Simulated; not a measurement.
Rocksalt TePb (100), 1 layer, DFT, PBE, all-electron LAPW, Dirac equation with spin-orbit coupling, on 1 thread of Arm Neoverse V2 (shared host).

Command: `dft run input.yaml --threads 1 --pin off --max-ram 3584MiB --backend cpu --events-out ev --progress --plain --runs-dir out`

```yaml
crystal:
  lattice:
    - [4.6436706266, 0.0, 0.0]
    - [0.0, 4.6436706266, 0.0]
    - [0.0, 0.0, 16.0]
  atoms:
    - { symbol: Pb, position: [0.25, 0.25, 0.5] }
    - { symbol: Te, position: [0.75, 0.75, 0.5] }
kpoints:
  mp_grid: { grid: [6, 6, 1] }
scf:
  occupations: { method: fermi_dirac, width: 0.02 }
hamiltonian:
  xc: pbe
  pseudopotentials: { kind: all_electron, lapw: { basis_error: 0.001 } }
output:
  forces: true
  stress: true
  eigenvalues: true
efield:
  axis: 3
  amplitude: 0
  dipole_correction: true
magnetization:
  noncollinear: true
  spin_orbit: true
```

Question: How large is the problem that the program sets up?

Answer: 10 irreducible k-points, 1719 plane waves at Γ, 72 bands.

Question: About how long does it take, and how much memory?

Answer: 120 s of wall time for 8 SCF iterations, with a peak of 0.56 GiB. Times on shared machines scatter by tens of per cent.
